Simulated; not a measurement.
# S started on a Mg site in rocksalt MgS, 64 atoms, charge −2

All numbers come from an electronic-structure code (PAW, plane waves, no spin–orbit coupling) at the single k point (¼, ¼, ¼) without its symmetry partners. The atoms were relaxed with PBEsol in a fixed cell; other functionals are single points on those atoms unless said otherwise. The valence top and gap of the host come from its small cell on a dense mesh, with the band extrema sought between the mesh points, lined up by the mean potential, PBEsol gap 2.73 eV, HSE06 gap 3.83 eV. The charge correction uses an assumed dielectric constant of 10.

Cell: a = 10.364 Å, b = 10.364 Å, c = 10.364 Å, α = 90.00°, β = 90.00°, γ = 90.00°.

Nearest atoms after relaxation, from the placed atom (for vacancies from the middle of the vacant sites): S at 2.04 Å, Mg at 2.42 Å, Mg at 2.43 Å, S at 2.96 Å, S at 2.97 Å, S at 3.35 Å, Mg at 3.38 Å, Mg at 3.39 Å.

Chemical potentials μ are those of reference phases of the elements at zero temperature by the same functional (the usual solids, diamond for C, grey Sn, and the molecules H2, N2, O2, F2, Cl2, Br2 and S8).

```
functional  E(defect) − E(host) − Σ nμ + q·E_VBM (eV)  monopole (eV)  alignment (eV)  formation energy at E_F = VBM (eV)  moment (μB)             wall time, shared host
    PBEsol                                       7.26           0.79            0.09                                8.14  0 (no spin)  15 s on NVIDIA GB200 (relaxation)
     HSE06                                       8.87           0.79            0.10                                9.76  0 (no spin)               14 s on NVIDIA GB200
```

Q: How does the monopole term follow by hand for this cubic cell?

A: q²·α·e²/(4πε₀)/(2εL) with the Madelung constant α = 2.837 and e²/4πε₀ = 14.40 eV·Å: 4 × 2.837 × 14.40 / (2 × 10 × 10.364) = 0.79 eV.

HSE06 one-electron levels near the gap (the ten most localised at most), from the host's valence top, not corrected for the charge's images:

```csv
level (eV),spin,filling,atoms sharing it,element of the atom with most weight
-0.25,both,2.00,23.2,spread
-0.22,both,2.00,22.0,spread
-0.07,both,2.00,38.4,spread
-0.05,both,2.00,30.5,spread
0.51,both,2.00,5.7,S
0.65,both,2.00,6.8,S
```

All elements are taken at their own reference at once; growth conditions shift these energies, within the limits that competing phases set.

One k point and a cell of this size can leave errors of several tenths of an eV in such numbers.
